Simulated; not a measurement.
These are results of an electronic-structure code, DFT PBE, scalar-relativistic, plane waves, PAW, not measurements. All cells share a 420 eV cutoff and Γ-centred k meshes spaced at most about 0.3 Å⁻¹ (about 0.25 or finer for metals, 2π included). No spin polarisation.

Each guess is relaxed in cell and atoms at zero pressure, on a coarse mesh first where it starts far from rest and then on a converged one. The steps can't lower the symmetry of the start, but it can rise. Energies are static (0 K, no zero-point motion).

Two unrelaxed guesses for Sn₃As:

A.

```
Sn As
1.0
     2.07489   -4.19541    0.00000
     2.07489    4.19541    0.00000
     0.00000    0.00000    7.22173
Sn As
3 1
Direct
  0.62745 0.37255 0.00000
  0.37255 0.62745 0.00000
  0.00000 0.00000 0.00000
  0.50000 0.50000 0.50000
```

B.

```
Sn As
1.0
     5.12748    0.00000    0.00000
    -2.56374    4.44053    0.00000
     0.00000    0.00000    5.78565
Sn As
3 1
Direct
  0.33333 0.66667 0.00000
  0.66667 0.33333 0.00000
  0.00000 0.00000 0.50000
  0.00000 0.00000 0.00000
```

Question: Where do they end, and which end is lower?

Answer: A ends lower, by 0.34 eV/atom. A: Cmmm at 31.4 Å³/atom → Cmmm at 29.2 Å³/atom; B: P6/mmm at 32.9 Å³/atom → P6/mmm (Li3N type) at 34.1 Å³/atom. Counting Sn atoms around As (those within 1.25 times the shortest such distance or 1.15 times the sum of covalent radii; a plus sign parts nearer from farther groups), the end of A has As 8 and the end of B has As 2+6. End of A. Conventional cell: a = 4.884 Å, b = 12.719 Å, c = 3.755 Å. Sn on a site of symmetry m2m is surrounded by 2 As at 2.95 Å, 2 Sn at 3.04 Å and 2 Sn at 3.34 Å; Sn on a site of symmetry mmm is surrounded by 4 As at 3.08 Å and 4 Sn at 3.34 Å; As is surrounded by 8 Sn at 2.95–3.08 Å and 2 As at 3.76 Å. End of B. Conventional cell: a = 5.426 Å, c = 5.348 Å. Sn on a site of symmetry -6m2 has 3 Sn at 3.13 Å and 3 As at 3.13 Å; around Sn on a site of symmetry 6/mmm lie 2 As at 2.67 Å; around As lie 2 Sn at 2.67 Å and 6 Sn at 3.13 Å.

Ends held by symmetry can be saddle points. Neither end is the lowest form computed: that has space group R-3m (No. 166) and lies 137 meV/atom below the better end. Even the lowest of the cells shown lies +0.14 eV/atom against the elements. In P6/mmm, Cmmm an odd number of electrons in the primitive cell allows no gap without spin; a larger cell or a magnetic state could open one. Some candidate types were left out of the draw beforehand, so a known form may be missing.
